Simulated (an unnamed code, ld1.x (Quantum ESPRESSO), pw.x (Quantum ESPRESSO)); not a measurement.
## Equation-of-state test of one TM potential (boron (B))

| Item | Value |
| --- | --- |
| Element | boron (B) |
| Generator | ld1.x (Quantum ESPRESSO) 7.5 |
| Type | norm-conserving Troullier–Martins (Kleinman–Bylander form) |
| Functional | PBE |
| Relativity | scalar-relativistic |
| Frozen core | [He] |
| Valence charge | 3 |
| Reference configuration | 2s2 2p0 (charge +1) |
| Partial waves | 2p (bound, empty): rc 2.30 bohr; 2s (bound): rc 1.50 bohr |
| Local potential | the s channel |
| Core correction | none |

Atomic tests: cutoffs needed: 21 Ry and 50 Ry (the cutoffs (Ry, on a coarse ladder) from which the occupation-weighted sum of valence levels, in a spherical-Bessel basis at the reference potential, stays within 10 and 1 mRy of its value at 400 Ry); ghost test: no extra level below or beside the all-electron valence levels (p, s, d, f tested) (spherical-Bessel basis up to 400 Ry, 20 bohr box); largest excitation error: +124 meV (all-electron minus pseudo) for 2s0 2p3, out of 7 test configurations.

Crystal test: sc B in pw.x 7.5, no spin, 17³ k-points, Fermi–Dirac smearing 0.01 Ry, cutoffs 60/240 Ry. The reference is all-electron LAPW (unnamed code) with the same functional, mesh and smearing; V0 and B0 come from Birch–Murnaghan fits to the pressures at five volumes. Errors are pseudo minus all-electron; Δ is the rms difference of the E(V) curves that follow from these fits, minima aligned, over ±6 % about the mean V0. Mesh and smearing are coarse, so the numbers serve the comparison and aren't converged zero-temperature values; the lattice is a test structure that the element need not adopt.

```json
{"V (Å³/atom)": "6.385", "P all-electron (GPa)": "12.58", "P pseudo (GPa)": "7.11"}
{"V (Å³/atom)": "6.553", "P all-electron (GPa)": "5.67", "P pseudo (GPa)": "0.65"}
{"V (Å³/atom)": "6.721", "P all-electron (GPa)": "-0.49", "P pseudo (GPa)": "-5.10"}
{"V (Å³/atom)": "6.889", "P all-electron (GPa)": "-5.97", "P pseudo (GPa)": "-10.21"}
{"V (Å³/atom)": "7.057", "P all-electron (GPa)": "-10.85", "P pseudo (GPa)": "-14.76"}
```

All-electron: a0 = 1.886 Å (V0 = 6.71 Å³/atom), B0 = 233.9 GPa.

Pseudopotential: mean pressure error (GPa): -4.65; a0 (Å): 1.873; a0 error (%): -0.68; B0 error (%): +0.6; Δ (meV/atom): 7.0. The largest radius (2.30 bohr) exceeds half the bond length (1.78 bohr), so the spheres overlap, which is one possible source of error among others. This is a poor potential for the solid.

Question: At the middle volume, how do free energy and pressure move when the wave cutoff is lowered (ecutrho kept at four times it)?

Answer:

| cutoff (Ry) | shift of F (meV/atom) | shift of P (GPa) |
| --- | --- | --- |
| 27 | +24.1 | +0.07 |
| 36 | +19.8 | -0.37 |
| 48 | +6.3 | -0.51 |

The run at the middle volume (165 k-points, 6 iterations) took about 3 s on one core of a shared host (Neoverse-V2, 96 threads, 742 GiB, load 49).
